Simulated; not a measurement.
## KAlH₄ with one atom moved — Al-27 NMR of the central transition

Cell: a Materials Project structure (computed, not necessarily an observed phase), relaxed with PBE at fixed cell and then changed (atom 15 (H) moved by 0.10 Å).

```yaml
crystal:
  lattice:
    - [8.76807, 0.00000, 0.00000]
    - [0.00000, 5.72013, 0.00000]
    - [0.00000, 0.00000, 7.27133]
  atoms:
    - { symbol: K, position: [0.82420, 0.75000, 0.83519] }
    - { symbol: K, position: [0.17580, 0.25000, 0.16481] }
    - { symbol: K, position: [0.67580, 0.25000, 0.33519] }
    - { symbol: K, position: [0.32420, 0.75000, 0.66481] }
    - { symbol: Al, position: [0.57025, 0.25000, 0.82056] }
    - { symbol: Al, position: [0.42975, 0.75000, 0.17944] }
    - { symbol: Al, position: [0.92975, 0.75000, 0.32056] }
    - { symbol: Al, position: [0.07025, 0.25000, 0.67944] }
    - { symbol: H, position: [0.92014, 0.97990, 0.18765] }
    - { symbol: H, position: [0.07986, 0.47990, 0.81235] }
    - { symbol: H, position: [0.57986, 0.02010, 0.68765] }
    - { symbol: H, position: [0.42014, 0.52010, 0.31235] }
    - { symbol: H, position: [0.07986, 0.02010, 0.81235] }
    - { symbol: H, position: [0.92014, 0.52010, 0.18765] }
    - { symbol: H, position: [0.42014, 0.99738, 0.31235] }
    - { symbol: H, position: [0.57986, 0.47990, 0.68765] }
    - { symbol: H, position: [0.71783, 0.25000, 0.95696] }
    - { symbol: H, position: [0.28217, 0.75000, 0.04304] }
    - { symbol: H, position: [0.78217, 0.75000, 0.45696] }
    - { symbol: H, position: [0.21783, 0.25000, 0.54304] }
    - { symbol: H, position: [0.08995, 0.75000, 0.43331] }
    - { symbol: H, position: [0.91005, 0.25000, 0.56669] }
    - { symbol: H, position: [0.41005, 0.25000, 0.93331] }
    - { symbol: H, position: [0.58995, 0.75000, 0.06669] }
```

Atom numbers follow the list; atoms alike are taken as one site, whose name carries the number of the first.

The numbers come from a DFT calculation (PBE, plane waves and PAW, scalar-relativistic, 420 eV cutoff, Γ-centred 3×5×4 k-points, Fermi–Dirac smearing 0.02 eV).

Al-27 has I = 5/2 and Q = 146.6 mb (Pyykkö 2018); at 18.8 T its Larmor frequency is ν₀ = 208.7 MHz. Only the quadrupole interaction is simulated: positions count from each site's isotropic chemical shift, and J coupling is left out, as are shift anisotropy and dipolar coupling, which fast spinning averages.

Q: Give C_Q, η, the quadrupolar product P_Q = |C_Q|(1 + η²/3)^½, the second-order isotropic shift and the breadth of the pattern (fast magic-angle spinning) for each Al site.

A: 

```
site         first shell  C_Q (MHz)     η  P_Q (MHz)  δ_QIS (ppm)  breadth (kHz)
 Al5       4 H at 1.63 Å      -1.34  0.66       1.43       -0.283          0.136
 Al6  4 H at 1.63–1.72 Å       4.17  0.44       4.30        -2.55           1.24
 Al7       4 H at 1.63 Å      -1.31  0.66       1.40       -0.270          0.130
 Al8       4 H at 1.63 Å      -1.37  0.67       1.47       -0.297          0.143
```

δ_QIS = −(ν_Q²/30ν₀²)[I(I+1) − 3/4](1 + η²/3) × 10⁶ ppm with ν_Q = 3|C_Q|/[2I(2I−1)]; it falls as 1/B₀² in ppm, and the breadth as 1/B₀ in kHz.

The atoms aren't relaxed after the move (largest force 0.7 eV/Å).

Hardware: 1 thread of Arm Neoverse V1 (aarch64; 8 cores open to the job, memory cap 3.0 GiB, no GPU), a shared host with a load of 0.4 a core. Wall time 93 s, CPU time 93 s, peak memory 0.76 GiB.
